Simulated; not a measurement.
**LaN: how the result moves with the method**

The cell: LaN in a typed cell, space group Fm-3m, 4 atoms, 18.72 Å³ an atom.

Lattice in Å, fractional positions:
```yaml
crystal:
  lattice:
    - [0.00000, 5.31000, 5.31000]
    - [2.65500, 0.00000, 2.65500]
    - [2.65500, 0.00000, -2.65500]
  atoms:
    - { symbol: La, position: [0.00000, 0.00000, 0.00000] }
    - { symbol: N, position: [0.50000, 0.50000, 0.50000] }
    - { symbol: La, position: [0.50000, 0.00000, 0.00000] }
    - { symbol: N, position: [0.00000, 0.50000, 0.50000] }
```

DFT with all electrons, LAPW (development build of 0.2); PBE, scalar-relativistic, point nuclei, basis target 0.25 meV an atom. Sampling: 4×8×8 Γ-centred k-points, Fermi–Dirac smearing of 0.1 eV. No spin polarisation. The k mesh is on the coarse side. Atoms are numbered as listed.

All forces vanish by symmetry or stay under 0.004 eV/Å.

Stress tensor (GPa, compression positive), pressure -0.04 GPa:
```
-0.04  0.00  0.00
 0.00 -0.04  0.00
 0.00  0.00 -0.04
```

**Question.** Against the first run, what changes with Dirac core shells (La 2p 3d 3p) and a basis target of 0.025 meV?

**Answer.** The pressure goes from -0.04 to -0.03 GPa (+0.005).

Cost: of two timed runs behind this (PBE single point; inputs of 4 atoms), the shorter needed 32 s of wall time and the longer 62 s, on one thread (processor not recorded). Launch command: `dft run in.yaml --backend cpu --pin off --plain --threads 1 --events-out e.ndjson --runs-dir o`. The hosts were shared with other jobs.
